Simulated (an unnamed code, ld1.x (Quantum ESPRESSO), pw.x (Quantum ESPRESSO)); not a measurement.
## Equation-of-state test of one TM potential (W)

tungsten, norm-conserving Troullier–Martins (Kleinman–Bylander form), made with ld1.x (Quantum ESPRESSO) 7.5 (PBE, scalar-relativistic). Core [Xe] 4f14, reference 5d4 6s2 6p0. Waves: 6s (bound): rc 2.65 bohr; 6p (bound, empty): rc 2.70 bohr; 5d (bound): rc 1.60 bohr. Local part: the d channel. Core correction: none.

Crystal test: bcc W in pw.x 7.5, no spin, 14³ k-points, Fermi–Dirac smearing 0.01 Ry, cutoffs 55/220 Ry. The reference is all-electron LAPW (unnamed code) with the same functional, mesh and smearing; V0 and B0 come from Birch–Murnaghan fits to the pressures at five volumes. Errors are pseudo minus all-electron; Δ is the rms difference of the E(V) curves that follow from these fits, minima aligned, over ±6 % about the mean V0. Mesh and smearing are coarse, so the numbers serve the comparison and aren't converged zero-temperature values; the lattice is a test structure that the element need not adopt.

```csv
V (Å³/atom),P all-electron (GPa),P pseudo (GPa)
15.323,17.51,112.12
15.727,8.35,102.07
16.130,0.30,92.54
16.533,-6.79,83.44
16.936,-13.02,74.80
```

All-electron: a0 = 3.184 Å (V0 = 16.15 Å³/atom), B0 = 300.6 GPa.

Pseudopotential: mean pressure error (GPa): +91.72. The pressure does not cross zero within the volumes sampled, so no fit is given. This is a poor potential for the solid. Note: ghost states, extra bound levels that the all-electron valence spectrum of the same l lacks: s at -42.6 eV, p at -5.4 eV. A true bound ghost makes a file unfit for plane-wave use. Atomic configuration tests: 1 of 7 tests not solved or not reliable.

Question: At the middle volume, how do free energy and pressure move when the wave cutoff is lowered (ecutrho kept at four times it)?

Answer:

| cutoff (Ry) | shift of F (meV/atom) | shift of P (GPa) |
| --- | --- | --- |
| 25 | +258.8 | -1.03 |
| 33 | +174.2 | -2.10 |
| 44 | +49.7 | -1.36 |

The run at the middle volume (104 k-points, 9 iterations) took about 8.3 s on one core of a shared host (Neoverse-V1, 32 threads, 247 GiB, load 26).
